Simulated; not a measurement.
# Relaxation of AlAs

Aim: in AlAs, a known structure type filled with other elements, at an estimated volume, relax cell and atoms, then read levels, charges and fields where it ends.

All numbers below are computed with an electronic-structure code (DFT, r2SCAN, no spin polarisation, plane waves, PAW).

### 1 The system as given

It takes space group F-43m (No. 216, cubic). The conventional cell has a = 5.719 Å, b = 5.719 Å, c = 5.719 Å, α = 90.00°, β = 90.00°, γ = 90.00°. Around Al (site symmetry -43m) lie 4 As at 2.48 Å. Around As (site symmetry -43m) lie 4 Al at 2.48 Å.

Structure file:

```cif
data_structure
_symmetry_space_group_name_H-M 'P 1'
_symmetry_Int_Tables_number 1
_cell_length_a 4.0441
_cell_length_b 4.0441
_cell_length_c 4.0441
_cell_angle_alpha 60.000
_cell_angle_beta 60.000
_cell_angle_gamma 60.000
_cell_volume 46.77
loop_
_atom_site_label
_atom_site_type_symbol
_atom_site_fract_x
_atom_site_fract_y
_atom_site_fract_z
_atom_site_occupancy
Al1 Al 0.75000 0.75000 0.75000 1
As1 As 0.00000 0.00000 0.00000 1
```

It starts from an earlier solution of the starting cell (checkpoint.read).

### 2 The walk to rest

input.yaml reads:

```yaml
crystal:
  lattice:
    - [0.0, 2.859599, 2.859599]
    - [2.859599, 0.0, 2.859599]
    - [2.859599, 2.859599, 0.0]
  atoms:
    - { symbol: Al, position: [0.75, 0.75, 0.75] }
    - { symbol: As, position: [0.0, 0.0, 0.0] }
  symmetry: { tolerance: 0.0003 }
kpoints:
  mp_grid: { grid: [8, 8, 8], shift: [0, 0, 0] }
magnetization:
  spin_polarized: false
scf:
  occupations: { method: fermi_dirac }
  lower_state_search: "off"
hamiltonian:
  pseudopotentials: { kind: paw }
  xc: r2scan
basis:
  ecutwfc: 500
  fft_grid_basis: typed
relax:
  max_steps: 40
  cell: { p_target: 0.0 }
output:
  forces: true
  stress: true
  eigenvalues: true
  bader: true
  populations: true
  elf: true
  write_potential: true
  volumetric_format: npy
  dos:
    e_range: [-12, 8]
    de: 0.05
    projected: { site_lists: { Al: [Al], As: [As] } }
  write_density: true
checkpoint:
  read: saved_state
```

Run with:

```
$ dft run input.yaml --threads 2 --pin off --max-ram 2560MiB --backend cpu --events-out ev --progress --plain --runs-dir out
```

Before running it: what results should come out? Wanted: moves; energy gained; largest move; cell; volume; pressure at the end; gap; least direct gap; Bader charges.

As calculated:

| quantity | value |
| --- | --- |
| moves | 2 |
| energy gained | 2.5 meV/atom |
| largest move | 0.00 Å |
| space group (0.01 Å), before / after | F-43m / F-43m |
| cell | a = 4.015 Å, b = 4.015 Å, c = 4.015 Å, α = 60.00°, β = 60.00°, γ = 60.00° |
| volume | 22.88 Å³/atom (-2.2 %) |
| pressure at the end | 0.00 GPa |
| formation energy (elements from separate runs) | -0.62 eV/atom |
| gap (mesh) | 1.81 eV, indirect |
| least direct gap | 2.63 eV |
| Bader charges | Al +2.08, As -2.08 e |

**Reading.** The volume shrank by 2.2 %, and the atoms end where they began within the cell; the energy fell by 2.5 meV per atom. The run held to 24 symmetry operations, so a lower structure without them is not ruled out. It is gapped: 1.81 eV, with the least direct gap at 2.63 eV; within 0.7 eV of the edges the states project mainly on As p (81 %) and Al p (16 %) below and Al p (59 %) and As s (16 %) above. Gaps from semilocal functionals tend to lie below the measured ones. Al loses most charge (+2.08 e on average) and As gains most (-2.08 e). Set against separate runs on the elements (Al fcc, As grey arsenic (A7)), it forms at -0.62 eV per atom, a bound cell by that test.

Against the measured lattice constant a of AlAs, 5.66139 Å (291 K; a printed reference work, data compilation), the calculated 5.678 Å is off by +0.3 %. The calculation has no thermal expansion or zero-point motion, which count for tenths of a per cent.

**Sources of the measured values.**

A printed reference work, data compilation reports, for a bulk crystal of AlAs at 291 K: lattice constant a 5.66139 Å.

Run time: the run behind this (2 atoms in its input) took 33 s on 2 threads of Arm Neoverse N1, with a peak memory of 0.45 GiB. The host was shared, and the program was a development build.
